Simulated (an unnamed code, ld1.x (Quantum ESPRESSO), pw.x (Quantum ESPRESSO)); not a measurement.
## What a changed setting does to a pw.x run (bcc Cl)

Potential: norm-conserving Troullier–Martins (Kleinman–Bylander form), ld1.x (Quantum ESPRESSO) 7.5, PBE; core [Ne], reference 3s2 3p5; waves: 3p (bound): rc 1.46 bohr; 3d channel at 0.05 Ry: rc 1.52 bohr; 3s (bound): rc 1.30 bohr; local part: the s channel; core correction: a·sin(br)/r model core, default radius (core density twice the valence density).

The reference run (k-mesh 13³, cutoffs 100/400 Ry, Fermi–Dirac 0.01 Ry, mixing_beta 0.4, conv_thr 1e-9, no spin) gives -0.14 GPa at 21.926 Å³/atom, where all-electron LAPW gives -0.18 GPa. This run, with its own iteration cap, changes ecutwfc (ecutrho with it) to 3, a wrong or extreme entry chosen on purpose.

```
&control
  calculation='scf', prefix='x', pseudo_dir='./', outdir='./tmp', tstress=.true., disk_io='none'
/
&system
  ibrav=0, nat=1, ntyp=1, ecutwfc=3, ecutrho=12, nbnd=11,
  occupations='smearing', smearing='fd', degauss=0.01
/
&electrons
  conv_thr=1e-09, mixing_beta=0.4, electron_maxstep=70
/
ATOMIC_SPECIES
Cl 1.0 Cl.UPF
CELL_PARAMETERS angstrom
  -1.76319281 1.76319281 1.76319281
  1.76319281 -1.76319281 1.76319281
  1.76319281 1.76319281 -1.76319281
ATOMIC_POSITIONS crystal
Cl 0.0000 0.0000 0.0000
K_POINTS automatic
13 13 13 0 0 0
```

```bash
pw.x < Cl.scf.in > Cl.scf.out
```

Question: How does the run end?

Answer: It stops with "memory_report: more bands than PWs!".

```
Message from routine setup:
     using ibrav=0 with symmetry is DISCOURAGED, use correct ibrav instead
     lattice parameter (alat)  =       5.7711  a.u.
     unit-cell volume          =     147.9640 (a.u.)^3
     number of electrons       =         7.00
     number of Kohn-Sham states=           11
     kinetic-energy cutoff     =       3.0000  Ry
     charge density cutoff     =      12.0000  Ry
     scf convergence threshold =      1.0E-09
     Exchange-correlation= PBE
     number of k points=    84  Fermi-Dirac smearing, width (Ry)=  0.0100
     Error in routine memory_report (1):
     more bands than PWs!
```

Timing: one of the runs behind this needed 1 s of wall time on one thread of Arm Neoverse V1. The host was shared with other jobs.
